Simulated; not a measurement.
# Calculated ²³Na NMR of the central transition for Na3AgO2

Cell: an entry of the Crystallography Open Database (COD) whose atoms were relaxed with PBE, the cell held.

Space group Ibam (No. 72); a = 5.4630, b = 10.9260, c = 5.9260 Å.

```csv
site,Wyckoff,site symmetry,x,y,z
Na1,4b,222,0.5000,0.0000,0.2500
Na3,8g,.2.,0.0000,0.2394,0.2500
Ag,4c,..2/m,0.0000,0.0000,0.0000
O,8j,..m,0.2740,0.1353,0.0000
```

One atom of each set is listed; the run and its k-mesh use a cell of 12 atoms with edges of 6.79, 6.79, 6.79 Å.

Computed with an electronic-structure code: DFT, r2SCAN, plane waves and PAW, scalar-relativistic, 500 eV cutoff, Γ-centred 6×6×6 k-points, Fermi–Dirac smearing 0.02 eV.

²³Na has I = 3/2 and Q = 104.0 mb (Pyykkö 2018); at 11.7 T its Larmor frequency is ν₀ = 131.8 MHz. Only the quadrupole interaction is simulated: positions count from each site's isotropic chemical shift, and J coupling is left out, as are shift anisotropy and dipolar coupling, which fast spinning averages.

The Na sites: Na1 (2 atoms; 4 O at 2.43 Å); Na3 (4 atoms; 4 O at 2.36–2.39 Å).

Fitted components of the simulated spectrum:

```tsv
component	|C_Q| (MHz)	η
A	0.434	0.02
B	1.28	0.78
```

(1) Which site most likely gives which component?

## Answers

(1) By the calculation, A is Na1, B is Na3. Like point charges on the first shell alone (each adding as 1/d³) would put Na1 above Na3: the covalent part of each bond and the atoms beyond the first shell count as well.

Hardware: 1 thread of Arm Neoverse V1 (aarch64; 8 cores open to the job, memory cap 3.0 GiB, no GPU), a shared host with a load of 0.5 a core. Wall time 90 s, CPU time 90 s, peak memory 1.2 GiB.
